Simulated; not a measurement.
## HgTe under strain: Quadrupolar parameters

The cell is an entry of the Crystallography Open Database (COD), relaxed with PBE at fixed cell and then changed (z compressed by 1 %, ions relaxed).

```yaml
crystal:
  lattice:
    - [0.00000, 2.92150, 2.89229]
    - [2.92150, 0.00000, 2.89229]
    - [2.92150, 2.92150, 0.00000]
  atoms:
    - { symbol: Hg, position: [0.00000, 0.00000, 0.00000] }
    - { symbol: Te, position: [0.50000, 0.50000, 0.50000] }
```

Atoms are numbered from 1 in the order listed; like atoms form one site, named after its first atom.

The numbers come from a DFT calculation (PBE, plane waves and PAW, scalar-relativistic, 420 eV cutoff, Γ-centred 14×14×14 k-points, Fermi–Dirac smearing 0.05 eV).

V_zz is the principal component of the electric field gradient with the largest magnitude, η = (V_xx − V_yy)/V_zz and C_Q = eQV_zz/h.

Hg-201: I = 3/2, Q = 387.0 mb. Nuclear quadrupole moments: year-2017 set (Pyykkö).

**Question.** Give the quadrupolar parameters of the distinct sites.

**Answer.** 

| site | atoms (order as listed) | first shell | V_xx, V_yy, V_zz (10²¹ V/m²) | η | C_Q (MHz) |
| --- | --- | --- | --- | --- | --- |
| Hg | 1 | 6 Te at 2.89–2.92 Å | 0.58, 0.58, -1.17 | 0.00 | -10.9 |
| Te | 2 | 6 Hg at 2.89–2.92 Å | -1.06, -1.06, 2.11 | 0.00 | – |

An axis of threefold or higher order runs through Hg and Te, so V_zz lies along it and η is zero.

Te has no stable isotope with a ground-state quadrupole moment in the table, so no C_Q is given.

With no gap above 0.1 eV, as in a metal, the gradients can converge slowly in k. Spin–orbit coupling is left out, which by the program's warning shifts gradients at and beside heavy atoms such as Hg by some per cent, and by up to a factor of two. At this changed cell the PBE pressure is 11 GPa.

The run behind this (2 atoms in its input) took 12 s on one thread of Intel Xeon Platinum 8375C (Ice Lake), with a peak memory of 0.62 GiB. Command: `dft run input.yaml --threads 1 --pin off --max-ram 3072MiB --backend cpu --events-out ev --progress --plain --runs-dir out`. The host was shared, so the time is rough. The program was a development build.
